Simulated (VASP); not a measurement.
A run of VASP 6.6.1:

File INCAR:

```
SYSTEM = B9H2N9
PREC     = Accurate       ! precision mode
ENCUT    = 520            ! plane-wave cutoff, eV
EDIFF    = 1E-7           ! SCF threshold, eV
ISMEAR   = -1             ! smearing method
SIGMA    = 0.02           ! smearing width, eV
LREAL    = Auto         
LASPH    = .TRUE.         ! aspherical terms in the spheres
NELM     = 60             ! most SCF steps
ALGO     = Fast           ! electronic algorithm
ISIF     = 2              ! what is computed and relaxed
LWAVE    = .FALSE.        ! write WAVECAR
LCHARG   = .TRUE.         ! write CHGCAR
GGA      = PS             ! functional
LELF     = .TRUE.         ! ELF
LVHAR    = .TRUE.       
NBANDS   = 53             ! bands
```

File KPOINTS:

```
Automatic mesh
0
G
  2 2 1
  0 0 0
```

File POSCAR:

```
B9H2N9
1.0
    7.5300000000      0.0000000000      0.0000000000
   -3.7650000000      6.5211710000      0.0000000000
    0.0000000000      0.0000000000     12.0000000000
B N H
9 9 2
Direct
   -0.0053123526     -0.0041797549      0.0695915204
   -0.0053334819      0.3291492068      0.0695455461
   -0.0054064737      0.6623719239      0.0695636097
    0.3278883622     -0.0043999715      0.0700070552
    0.3279875083      0.3290192771      0.0698618820
    0.3279611676      0.6623436677      0.0696133845
    0.6612960040     -0.0042066219      0.0695214394
    0.6611045029      0.3289593457      0.0697419824
    0.6613058704      0.6624505758      0.0694898914
    0.2169827341      0.1068630747      0.0703842500
    0.2168735858      0.4401218313      0.0696668753
    0.2168206942      0.7733908263      0.0696152850
    0.5501466018      0.1068178371      0.0697690355
    0.5502517837      0.4403144324      0.0696080084
    0.5502165956      0.7735932364      0.0694746748
    0.8835472946      0.1068228924      0.0693132866
    0.8834339549      0.4401188112      0.0696568064
    0.8835998664      0.7736482137      0.0693861617
    0.3552465473      0.1662821274      0.3127719777
    0.4689824343      0.2117225684      0.3234167275
```

Potentials or basis: VASP PAW PBE potentials, release 64 (B, N, H).

Run with:

```sh
$ cat potpaw_PBE.64/B/POTCAR potpaw_PBE.64/N/POTCAR potpaw_PBE.64/H/POTCAR > POTCAR
$ mpirun -np 1 vasp_std > vasp.out
```

Hardware: 1 thread of Intel(R) Xeon(R) 6975P-C (Granite Rapids) (shared host).

Estimate the wall time of this run.

It took 3.9 min on 1 thread of Intel(R) Xeon(R) 6975P-C (Granite Rapids), with other jobs on the host, peak memory 0.63 GiB. Counts: scf iterations 23, k points 4.
